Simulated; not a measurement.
**Residual resistivity of an alloy: Ag(111) with 4 layers of random Ag-W, 2x2**

Wanted: resistance against the alloy's length, first Ag(111) with 4 layers of random Ag-W, 2x2.

Method: plane-wave DFT, PBE, PAW files; ballistic transport by layer matching (Landauer), zero bias; PAW set soft_1.

### Step 1. Set-up

The cell holds 40 atoms: 36 Ag and 4 W. Cell: a = 5.779 Å, b = 5.779 Å, c = 23.651 Å, α = 93.5°, β = 86.5°, γ = 120.0°. It derives from Ag. Regions: lead, 24 atoms (24 Ag); scattering region, 16 atoms (4 W and 12 Ag). The structure is stacked along c, and the current runs across the ab planes.

### Step 2. With 4 alloy layers

In 4 layers a share of 0.25 of the sites is given to W at random. The layers about the cell's end stay perfect and serve as the lead. Disorder leaves little or no symmetry, which makes such runs dear. Energies from -0.05 to 0.05 eV in steps of 0.05 eV are too few for the program's thermal sum, so it prints no conductance; for a metal the transmission near the Fermi level serves, at a fraction of the cost.

File input.yaml:

```yaml
crystal:
  lattice:
    - [5.7787594586, 0.0, 0.0]
    - [-2.8893797293, 5.0045524935, 0.0]
    - [1.4446898646, -0.8340920822, 23.5916866996]
  atoms:
    - { symbol: Ag, position: [0.9916666667, 0.0083333333, 0.05] }
    - { symbol: Ag, position: [0.9916666667, 0.5083333333, 0.05] }
    - { symbol: Ag, position: [0.4916666667, 0.0083333333, 0.05] }
    - { symbol: Ag, position: [0.4916666667, 0.5083333333, 0.05] }
    - { symbol: Ag, position: [0.1416666667, 0.3583333333, 0.15] }
    - { symbol: Ag, position: [0.1416666667, 0.8583333333, 0.15] }
    - { symbol: Ag, position: [0.6416666667, 0.3583333333, 0.15] }
    - { symbol: Ag, position: [0.6416666667, 0.8583333333, 0.15] }
    - { symbol: Ag, position: [0.2916666667, 0.2083333333, 0.25] }
    - { symbol: Ag, position: [0.2916666667, 0.7083333333, 0.25] }
    - { symbol: Ag, position: [0.7916666667, 0.2083333333, 0.25] }
    - { symbol: Ag, position: [0.7916666667, 0.7083333333, 0.25] }
    - { symbol: W, position: [0.9416666667, 0.0583333333, 0.35] }
    - { symbol: Ag, position: [0.9416666667, 0.5583333333, 0.35] }
    - { symbol: Ag, position: [0.4416666667, 0.0583333333, 0.35] }
    - { symbol: Ag, position: [0.4416666667, 0.5583333333, 0.35] }
    - { symbol: Ag, position: [0.0916666667, 0.4083333333, 0.45] }
    - { symbol: Ag, position: [0.0916666667, 0.9083333333, 0.45] }
    - { symbol: W, position: [0.5916666667, 0.4083333333, 0.45] }
    - { symbol: Ag, position: [0.5916666667, 0.9083333333, 0.45] }
    - { symbol: Ag, position: [0.2416666667, 0.2583333333, 0.55] }
    - { symbol: Ag, position: [0.2416666667, 0.7583333333, 0.55] }
    - { symbol: Ag, position: [0.7416666667, 0.2583333333, 0.55] }
    - { symbol: Ag, position: [0.7416666667, 0.7583333333, 0.55] }
    - { symbol: W, position: [0.8916666667, 0.1083333333, 0.65] }
    - { symbol: Ag, position: [0.8916666667, 0.6083333333, 0.65] }
    - { symbol: Ag, position: [0.3916666667, 0.1083333333, 0.65] }
    - { symbol: W, position: [0.3916666667, 0.6083333333, 0.65] }
    - { symbol: Ag, position: [0.0416666667, 0.4583333333, 0.75] }
    - { symbol: Ag, position: [0.0416666667, 0.9583333333, 0.75] }
    - { symbol: Ag, position: [0.5416666667, 0.4583333333, 0.75] }
    - { symbol: Ag, position: [0.5416666667, 0.9583333333, 0.75] }
    - { symbol: Ag, position: [0.1916666667, 0.3083333333, 0.85] }
    - { symbol: Ag, position: [0.1916666667, 0.8083333333, 0.85] }
    - { symbol: Ag, position: [0.6916666667, 0.3083333333, 0.85] }
    - { symbol: Ag, position: [0.6916666667, 0.8083333333, 0.85] }
    - { symbol: Ag, position: [0.8416666667, 0.1583333333, 0.95] }
    - { symbol: Ag, position: [0.8416666667, 0.6583333333, 0.95] }
    - { symbol: Ag, position: [0.3416666667, 0.1583333333, 0.95] }
    - { symbol: Ag, position: [0.3416666667, 0.6583333333, 0.95] }
kpoints:
  mp_grid: { grid: [4, 4, 1] }
hamiltonian:
  xc: pbe
  pseudopotentials: { kind: paw, paw: { folder: soft_1 } }
scf:
  occupations: { method: fermi_dirac, width: 0.1 }
output:
  transmission: { leads: [[0, 4]], kmesh: [8, 8], e_range: [-0.05, 0.05], de: 0.05 }
  write_potential: true
  write_density: true
  volumetric_format: npy
```

Command:

```sh
$ dft run input.yaml --threads 4 --pin off --max-ram 15360MiB --backend cpu --events-out ev --progress --plain --runs-dir out
```

Numbers of over 12 decimals in the logs are rounded to 6 here.

The log of the run:

```text
Engine: dft, x86_64-unknown-linux-gnu
Pseudopotentials: kind: paw
Pseudopotential: Ag, paw, valence charge 19, recommended cutoff 420 eV (normal), soft_1/Ag.paw
Pseudopotential: W, paw, valence charge 14, recommended cutoff 420 eV (normal), soft_1/W.paw
Functional definition: PBE
  parameter kappa = 0.804
  parameter beta = 0.066725
  exchange = pbe_x(kappa = kappa, mu = beta*pi^2/3)
  correlation = pbe_c(beta = beta)
Crystal: 40 atoms, lattice volume = 682.274 Å³
Basis set: ecut = 420 eV, 13363 PW (Γ)
Bands: 444, of which v1, the nominal top of the filled ones, is band 370 counted from 1 (369 counted from 0)
Symmetry: 2 space group operations
Space group: Cm (ITA 8), of the structure as read, at distance tolerance 8.8e-5 Å
k-points: 7 of 16 (time reversal used)
Non-local potential: Ag, projectors of the file, l = 0: 3, l = 1: 2, l = 2: 2, l = 3: 1
Non-local potential: W, projectors of the file, l = 0: 3, l = 1: 2, l = 2: 2, l = 3: 1
PAW form: soft (Blöchl's): semilocal exchange-correlation on the pseudo side does not see the compensation charge
PAW one-centre angular grid: Ag, 590 points (default); XC on 64 Gauss nodes
PAW one-centre angular grid: W, 590 points (default); XC on 64 Gauss nodes
Initial density: superposition of atomic densities (chi_scale 0.1, normalization cell, long waves of neutral atoms (reshape's long-wave potential 3.93 eV rms, cloud 3.07 Å wide))
Initial wavefunctions: pseudopotential atomic-orbital guess
Functional: x = pbe(κ = 0.804, μ = 0.219515), c = pbe(β = 0.066725)
SCF iter   1: F=—  HF=-314803.967669 eV  |F-HF|=—  |Δ(HF+E_count)|=         —  Δρ=7.35e-2  dr2=5.53e1  ethr=3.10e-3  ⟨swp⟩=4.0  Hψ=9164  notcnv=0  defer=77
preconditioner: auto → Kerker (q_TF=auto, 2.765 Å⁻¹)  [metal: Δε(μ)=0.045 eV  Ē_g=9.329 eV  σ=0.100 eV  W_gap=0.11  n_scr=260 (ndim 8)  ℏωp=29.1 eV  f_vac=0.000  D(μ)=25.16/eV (n_scr^D=206)]
SCF iter   2: F=—  HF=-314795.678813 eV  |F-HF|=—  |Δ(HF+E_count)|=    8.29e0  Δρ=3.61e-2  dr2=1.57e1  ethr=3.10e-3  ⟨swp⟩=2.6  Hψ=5145  notcnv=0  defer=321
SCF iter   3: F=—  HF=-314792.922934 eV  |F-HF|=—  |Δ(HF+E_count)|=    2.76e0  Δρ=7.97e-3  dr2=7.00e-1  ethr=2.12e-3  ⟨swp⟩=2.4  Hψ=4521  notcnv=0  defer=321
SCF iter   4: F=—  HF=-314792.880206 eV  |F-HF|=—  |Δ(HF+E_count)|=   4.27e-2  Δρ=2.65e-3  dr2=2.27e-1  ethr=9.46e-5  ⟨swp⟩=1.3  Hψ=3580  notcnv=0  defer=319
SCF iter   5: F=—  HF=-314792.881770 eV  |F-HF|=—  |Δ(HF+E_count)|=   1.56e-3  Δρ=7.79e-4  dr2=3.78e-2  ethr=3.07e-5  ⟨swp⟩=1.1  Hψ=2782  notcnv=0  defer=319
SCF iter   6: F=—  HF=-314792.879995 eV  |F-HF|=—  |Δ(HF+E_count)|=   1.77e-3  Δρ=1.86e-4  dr2=4.49e-3  ethr=5.11e-6  ⟨swp⟩=2.0  Hψ=2856  notcnv=0  defer=319
SCF iter   7: F=—  HF=-314792.879861 eV  |F-HF|=—  |Δ(HF+E_count)|=   1.34e-4  Δρ=9.26e-5  dr2=5.58e-4  ethr=6.07e-7  ⟨swp⟩=1.0  Hψ=2781  notcnv=0  defer=319
SCF iter   8: F=—  HF=-314792.879977 eV  |F-HF|=—  |Δ(HF+E_count)|=   1.15e-4  Δρ=4.37e-5  dr2=2.33e-5  ethr=7.54e-8  ⟨swp⟩=1.0  Hψ=2781  notcnv=0  defer=319
SCF iter   9: F=—  HF=-314792.880031 eV  |F-HF|=—  |Δ(HF+E_count)|=   5.41e-5  Δρ=1.37e-5  dr2=4.64e-6  ethr=3.15e-9  ⟨swp⟩=2.0  Hψ=5189  notcnv=0  defer=319
SCF iter  10: F=—  HF=-314792.880030 eV  |F-HF|=—  |Δ(HF+E_count)|=   2.85e-7  Δρ=4.79e-6  dr2=7.00e-7  ethr=6.27e-10  ⟨swp⟩=2.0  Hψ=3072  notcnv=0  defer=319
SCF iter  11: F=—  HF=-314792.880030 eV  |F-HF|=—  |Δ(HF+E_count)|=   5.85e-8  Δρ=1.41e-6  dr2=1.05e-7  ethr=9.46e-11  ⟨swp⟩=2.0  Hψ=2829  notcnv=0  defer=319
SCF iter  12: F=-314792.880030 eV  HF=-314792.880030 eV  |F-HF|=1.12e-8  |Δ(HF+E_count)|=   3.78e-9  Δρ=5.97e-7  dr2=1.27e-8  ethr=1.35e-11  ⟨swp⟩=8.1  Hψ=11094  notcnv=0
SCF 1 converged in 12 iterations: F = -314792.880030 eV  dr2 = 1.27e-8
  greatest PAW one-centre occupation: 1.002 electrons in one spin orbital (limit 2), on the Ag atom at site 26 (counted from 0), in its partial waves of l = 0
transmission: 63 of 630 steps passed
transmission: 126 of 630 steps passed
[...]
transmission: 630 of 630 steps passed
SCF converged after 12 iterations
Free energy (F): -314792.880030 eV
Harris-Foulkes:  -314792.880030 eV  (|F-HF|=1.12e-8)
Internal energy: -314791.975767 eV  (E = F + TS)
E sigma→0 (E₀):  -314792.427899 eV
Entropy (-TS):   -0.904263 eV (-22.607 meV/atom)
Fermi energy:    17.537436 eV
--- Per-component energies (eV) ---
  E_band       = -8908.231221
  E_kinetic    = 18503.278072
  E_local      = -79630.044611  (includes V_loc(G=0)·N_el)
  E_nonlocal   = 1032.260981
  E_hartree    = 38988.808641
  E_xc         = -6796.003842
  E_vxc        = -8173.102449  (∫ρ·V_xc dr)
  E_paw        = -176684.290871  (= ΣΔE_a)
  E_vpaw       = -18618.249860  (= ΣTr[D̂ρ^β])
  E_aug_tail   = 0.014181  (compensation charges beyond the density's cutoff)
  E_ewald      = -110205.998319
  E_smearing   = -0.904263  (= −TS)
  E_closure    = 0.000000  (closes the sum)
  Σ components = -314792.880030   (vs F -314792.880030, Δ=0.00e0)
--- Band table (eV; the first three rows and the last of 7) ---
  k-point 0: bands = [... 366 lower, 17.4646, 17.7011, 17.7416, 17.8992, 17.9601, 18.1096, 18.1825, 18.1919, ... 70 higher]
  k-point 1: bands = [... 366 lower, 17.3317, 17.4234, 17.4731, 17.5444, 17.5751, 17.7020, 17.7453, 17.7989, ... 70 higher]
  k-point 2: bands = [... 366 lower, 17.2265, 17.2519, 17.3081, 17.3854, 17.4044, 17.4552, 17.5414, 17.6206, ... 70 higher]
  k-point 6: bands = [... 366 lower, 17.1352, 17.2085, 17.2408, 17.3450, 17.3728, 17.4284, 17.6585, 17.6634, ... 70 higher]
--- Transmission ---
  basis      : 253 plane waves across, 30 finite elements along
  points     : 21, standing for a mesh of 8 x 8
  energies   : 3 from -0.050000 to 0.050000 eV about the Fermi level, 0.050000 eV apart; the leads are filled to 0.000000 eV, and channels, transmission and decay are at 0.000000 eV
  crystal 0  : Ag4, at the sites [0, 4], period 2.3592 Å, over 14.16 Å; its Hamiltonian steps by up to 33.5 meV: too much for a lead, lay more layers or, if its atoms are ordered, name the step of that order
    offset         : up to 0.0000 Å between an atom of the period and one for which it stands
    channels       : 3.234375e0 a spin
    conductance    : none, the energies end too early or step too widely for 300 K: set another output.transmission.e_range or a lower de, or, where they end at an eighth of basis.ecutwfc, a higher one
  junction   : crystal 0 to crystal 0, 0.70 to 21.93 Å
    transmission   : 6.699183e-1 a spin
    conductance    : none, the energies end too early or step too widely for 300 K: set another output.transmission.e_range or a lower de, or, where they end at an eighth of basis.ecutwfc, a higher one
```

The job ended after 2.7 min (4 threads of AMD EPYC 9R14 (Zen 4), shared host; peak memory 5.9 GiB).

In the SCF lines HF is the Harris–Foulkes energy and dr2 the Hartree energy of the density residual, in eV; the loop may stop once dr2 is under the threshold and the program's other checks hold. Hψ counts applications of the Hamiltonian.

Numbers from this step:

| Quantity | Value |
| --- | --- |
| free energy | -314792.8800 eV |
| energy at zero smearing | -314792.4279 eV |
| Fermi energy | 17.54 eV |
| cell area | 28.92 Å² |
| transmission per spin nearest the Fermi level | 0.6699 |
| open channels per spin nearest the Fermi level | 3.234 |
| step of the lead's potential | 33.5 meV |

Per spin. The transmission, zone mean by energy, zero at the Fermi level:

```
energy (eV)  transmission, zone mean
    -0.0500                    0.615
     0.0000                    0.670
     0.0500                    0.701
```

Per spin. Open channels, zone mean, lead against energy, zero at the Fermi level:

```
energy (eV)  open channels, zone mean, lead
    -0.0500                            3.33
     0.0000                            3.23
     0.0500                            3.23
```

Transmission over k1 and k2. At 0.0000 eV from the Fermi level.

Values, 8 rows by 8 columns:
```
0.31 1.14 0.99 0.87 0.68 0.38 0.28 0.10
0.34 0.99 0.65 0.86 0.78 0.94 0.32 0.28
0.54 0.87 0.86 1.35 1.27 0.65 0.94 0.38
0.21 0.68 0.78 1.27 0.47 1.27 0.78 0.68
0.54 0.38 0.94 0.65 1.27 1.35 0.86 0.87
0.34 0.28 0.32 0.94 0.78 0.86 0.65 0.99
0.31 0.10 0.28 0.38 0.68 0.87 0.99 1.14
0.61 0.31 0.34 0.54 0.21 0.54 0.34 0.31
```
Columns: k1 (b1) from -0.5 to 0.375; rows upwards: k2 (b2) from -0.5 to 0.375.

Open channels over k1 and k2. At 0.0000 eV from the Fermi level.

Ten even steps from '0' (3.00) to '9' (4.00):
```
09009000
00909000
00000000
99900099
00000000
00009090
00009009
90009000
```
Columns: k1 (b1) from -0.5 to 0.375; rows upwards: k2 (b2) from -0.5 to 0.375.

Over the solved energies the transmission per spin lies between 0.615 and 0.701, out of 3.27 channels of the lead on average (up to 3.33). The log calls the step of a lead's potential too much.

### Step 3. With 8 alloy layers

In 8 layers a share of 0.25 of the sites is given to W at random. A fresh draw is used; the growth of the resistance with length is what counts.

System of this step: Ag(111) with 8 layers of random Ag-W, 2x2. The cell holds 56 atoms: 48 Ag and 8 W. Cell: a = 5.779 Å, b = 5.779 Å, c = 33.070 Å, α = 87.5°, β = 92.5°, γ = 120.0°. It derives from Ag. Regions: lead, 24 atoms (24 Ag); scattering region, 32 atoms (24 Ag and 8 W). The structure is stacked along c, and the current runs across the ab planes.

File input.yaml:

```yaml
crystal:
  lattice:
    - [5.7787594586, 0.0, 0.0]
    - [-2.8893797293, 5.0045524935, 0.0]
    - [-1.4446898646, 0.8340920822, 33.0283613795]
  atoms:
    - { symbol: Ag, position: [0.005952381, 0.994047619, 0.0357142857] }
    - { symbol: Ag, position: [0.005952381, 0.494047619, 0.0357142857] }
    - { symbol: Ag, position: [0.505952381, 0.994047619, 0.0357142857] }
    - { symbol: Ag, position: [0.505952381, 0.494047619, 0.0357142857] }
    - { symbol: Ag, position: [0.1845238095, 0.3154761905, 0.1071428571] }
    - { symbol: Ag, position: [0.1845238095, 0.8154761905, 0.1071428571] }
    - { symbol: Ag, position: [0.6845238095, 0.3154761905, 0.1071428571] }
    - { symbol: Ag, position: [0.6845238095, 0.8154761905, 0.1071428571] }
    - { symbol: Ag, position: [0.3630952381, 0.1369047619, 0.1785714286] }
    - { symbol: Ag, position: [0.3630952381, 0.6369047619, 0.1785714286] }
    - { symbol: Ag, position: [0.8630952381, 0.1369047619, 0.1785714286] }
    - { symbol: Ag, position: [0.8630952381, 0.6369047619, 0.1785714286] }
    - { symbol: Ag, position: [0.0416666667, 0.9583333333, 0.25] }
    - { symbol: Ag, position: [0.0416666667, 0.4583333333, 0.25] }
    - { symbol: Ag, position: [0.5416666667, 0.9583333333, 0.25] }
    - { symbol: Ag, position: [0.5416666667, 0.4583333333, 0.25] }
    - { symbol: Ag, position: [0.2202380952, 0.2797619048, 0.3214285714] }
    - { symbol: Ag, position: [0.2202380952, 0.7797619048, 0.3214285714] }
    - { symbol: Ag, position: [0.7202380952, 0.2797619048, 0.3214285714] }
    - { symbol: Ag, position: [0.7202380952, 0.7797619048, 0.3214285714] }
    - { symbol: Ag, position: [0.3988095238, 0.1011904762, 0.3928571429] }
    - { symbol: W, position: [0.3988095238, 0.6011904762, 0.3928571429] }
    - { symbol: Ag, position: [0.8988095238, 0.1011904762, 0.3928571429] }
    - { symbol: Ag, position: [0.8988095238, 0.6011904762, 0.3928571429] }
    - { symbol: W, position: [0.0773809524, 0.9226190476, 0.4642857143] }
    - { symbol: Ag, position: [0.0773809524, 0.4226190476, 0.4642857143] }
    - { symbol: Ag, position: [0.5773809524, 0.9226190476, 0.4642857143] }
    - { symbol: W, position: [0.5773809524, 0.4226190476, 0.4642857143] }
    - { symbol: W, position: [0.255952381, 0.244047619, 0.5357142857] }
    - { symbol: Ag, position: [0.255952381, 0.744047619, 0.5357142857] }
    - { symbol: Ag, position: [0.755952381, 0.244047619, 0.5357142857] }
    - { symbol: Ag, position: [0.755952381, 0.744047619, 0.5357142857] }
    - { symbol: Ag, position: [0.4345238095, 0.0654761905, 0.6071428571] }
    - { symbol: Ag, position: [0.4345238095, 0.5654761905, 0.6071428571] }
    - { symbol: Ag, position: [0.9345238095, 0.0654761905, 0.6071428571] }
    - { symbol: Ag, position: [0.9345238095, 0.5654761905, 0.6071428571] }
    - { symbol: Ag, position: [0.1130952381, 0.8869047619, 0.6785714286] }
    - { symbol: W, position: [0.1130952381, 0.3869047619, 0.6785714286] }
    - { symbol: Ag, position: [0.6130952381, 0.8869047619, 0.6785714286] }
    - { symbol: Ag, position: [0.6130952381, 0.3869047619, 0.6785714286] }
    - { symbol: W, position: [0.2916666667, 0.2083333333, 0.75] }
    - { symbol: Ag, position: [0.2916666667, 0.7083333333, 0.75] }
    - { symbol: W, position: [0.7916666667, 0.2083333333, 0.75] }
    - { symbol: W, position: [0.7916666667, 0.7083333333, 0.75] }
    - { symbol: Ag, position: [0.4702380952, 0.0297619048, 0.8214285714] }
    - { symbol: Ag, position: [0.4702380952, 0.5297619048, 0.8214285714] }
    - { symbol: Ag, position: [0.9702380952, 0.0297619048, 0.8214285714] }
    - { symbol: Ag, position: [0.9702380952, 0.5297619048, 0.8214285714] }
    - { symbol: Ag, position: [0.1488095238, 0.8511904762, 0.8928571429] }
    - { symbol: Ag, position: [0.1488095238, 0.3511904762, 0.8928571429] }
    - { symbol: Ag, position: [0.6488095238, 0.8511904762, 0.8928571429] }
    - { symbol: Ag, position: [0.6488095238, 0.3511904762, 0.8928571429] }
    - { symbol: Ag, position: [0.3273809524, 0.1726190476, 0.9642857143] }
    - { symbol: Ag, position: [0.3273809524, 0.6726190476, 0.9642857143] }
    - { symbol: Ag, position: [0.8273809524, 0.1726190476, 0.9642857143] }
    - { symbol: Ag, position: [0.8273809524, 0.6726190476, 0.9642857143] }
kpoints:
  mp_grid: { grid: [4, 4, 1] }
hamiltonian:
  xc: pbe
  pseudopotentials: { kind: paw, paw: { folder: soft_1 } }
scf:
  occupations: { method: fermi_dirac, width: 0.1 }
output:
  transmission: { leads: [[0, 4]], kmesh: [8, 8], e_range: [-0.05, 0.05], de: 0.05 }
  write_potential: true
  write_density: true
  volumetric_format: npy
```

The log of the run:

```text
[...]
Crystal: 56 atoms, lattice volume = 955.184 Å³
Basis set: ecut = 420 eV, 18759 PW (Γ)
Bands: 615, of which v1, the nominal top of the filled ones, is band 512 counted from 1 (511 counted from 0)
Symmetry: 1 space group operations
[...]
k-points: 10 of 16 (time reversal used)
[...]
SCF iter   1: F=—  HF=-447435.975839 eV  |F-HF|=—  |Δ(HF+E_count)|=         —  Δρ=7.24e-2  dr2=8.48e1  ethr=3.10e-3  ⟨swp⟩=4.0  Hψ=18080  notcnv=0  defer=174
[...]
SCF iter  12: F=-447419.878282 eV  HF=-447419.878282 eV  |F-HF|=5.12e-8  |Δ(HF+E_count)|=   2.44e-8  Δρ=1.04e-6  dr2=5.55e-8  ethr=9.77e-12  ⟨swp⟩=7.0  Hψ=22170  notcnv=0
SCF 1 converged in 12 iterations: F = -447419.878282 eV  dr2 = 5.55e-8
[...]
transmission: 146 of 1428 steps passed
transmission: 286 of 1428 steps passed
[...]
transmission: 1428 of 1428 steps passed
SCF converged after 12 iterations
Free energy (F): -447419.878282 eV
[...]
Internal energy: -447418.906263 eV  (E = F + TS)
E sigma→0 (E₀):  -447419.392273 eV
Entropy (-TS):   -0.972019 eV (-17.357 meV/atom)
Fermi energy:    17.696517 eV
[...]
--- Band table (eV; the first three rows and the last of 10) ---
  k-point 0: bands = [... 508 lower, 17.8243, 17.8851, 17.9795, 18.0238, 18.1213, 18.1582, 18.2216, 18.2395, ... 99 higher]
  k-point 1: bands = [... 508 lower, 17.5071, 17.5397, 17.6317, 17.6872, 17.7328, 17.7661, 17.9132, 17.9948, ... 99 higher]
  k-point 2: bands = [... 508 lower, 17.3477, 17.4453, 17.4542, 17.4832, 17.5454, 17.5754, 17.6604, 17.7145, ... 99 higher]
  k-point 9: bands = [... 508 lower, 17.3479, 17.3936, 17.4807, 17.5262, 17.5531, 17.5707, 17.7346, 17.7864, ... 99 higher]
--- Transmission ---
  basis      : 253 plane waves across, 42 finite elements along
  points     : 34, standing for a mesh of 8 x 8
[...]
channels       : 3.234375e0 a spin
[...]
junction   : crystal 0 to crystal 0, 3.06 to 33.73 Å
    transmission   : 6.859144e-1 a spin
[...]
```

Wall time 6.5 min (4 threads); peak memory 9.9 GiB; 25 min of CPU time.

Numbers from this step:

```
free energy                                   : -447419.8783 eV
energy at zero smearing                       : -447419.3923 eV
Fermi energy                                  : 17.70 eV
transmission per spin nearest the Fermi level : 0.6859
step of the lead's potential                  : 8.3 meV
```

Per spin. Table of transmission, zone mean by energy, zero at the Fermi level:

```
energy (eV)  transmission, zone mean
    -0.0500                    0.672
     0.0000                    0.686
     0.0500                    0.614
```

Over the solved energies the transmission per spin lies between 0.614 and 0.686, out of 3.27 channels of the lead on average (up to 3.33).

(Part 1 of 2 ends here.)

[Logs are printed without paths, hosts, clocks, repeated set-up lines and the standing remarks that a program may print on its own settings, such as how far it seeks lower states.]

[Hosts, paths, dates, database ids (printed as entryN), source tags and the programs' standing remarks are cut or masked in the printed files.]
